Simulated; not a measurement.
Level of theory: DFT, r²SCAN, scalar-relativistic, no spin polarisation; plane waves to 500 eV with PAW datasets, 8×8×8 k-mesh, Gaussian smearing of 0.05 eV; PAW files: the program's generated set soft_2.

A crystal of composition XN, relaxed at this level of theory, gives this pattern between 10° and 80°.

Cu Kα1 powder pattern (kinematic, no thermal factors).
2θ (°) (relative intensity): 27.54 (100), 31.91 (40), 45.75 (44), 54.24 (45), 56.86 (11), 66.70 (7), 73.61 (18), 75.85 (14)

Question: Which lattice and cell does the pattern come from?

Answer: Cubic, space group F-43m (No. 216), a = 5.605 Å, b = 5.605 Å, c = 5.605 Å, α = 90.00°, β = 90.00°, γ = 90.00°. The line positions fix the lattice at most, not the space group, and lines under 1 % of the strongest aren't listed; this is the group of the computed cell.

A compound XN has these computed properties.

| Property | Result |
| --- | --- |
| Band gap | 1.51 eV |
| Smallest direct gap | 2.51 eV |
| Bader charges | X 1.77; N -1.77 e |
| f electrons (orthogonalised atomic orbitals) | X 0.24 |
| Formation energy from the elements (0 K, uncorrected) | -1.44 eV/atom |
| Bulk modulus (Birch–Murnaghan) | 90 GPa |
| Pressure derivative B0′ | 3.6 |
| Shear modulus (Hill) | 18.6 GPa |
| Young's modulus | 52 GPa |
| Poisson's ratio | 0.40 |
| Elastically stable | yes |

Sites: X on 4a, N on 4d.

Question: Which element is X?
A. Ba
B. Pr
C. La
D. Ce

Answer: C. X is La, so the compound is LaN.

This is a trial structure; measured cells of the compound in the Crystallography Open Database are in space group Fm-3m (rock salt).

Kohn–Sham gaps of semilocal functionals lie under measured ones, often by a third or more. Spin–orbit coupling, which matters for such heavy elements, is left out.

Wall times with 2 atoms in the input, where recorded: r2SCAN single point (6 runs), 2.5 to 16 s each; r2SCAN elastic-constant run, 53 s. They ran on 2 threads of Arm Neoverse V1. Launch command: `dft run input.yaml --threads 2 --pin off --max-ram 2662MiB --backend cpu --events-out ev --progress --plain --runs-dir out`. This isn't a like-for-like benchmark. The hosts were shared, so the times are rough. The program was a development build.
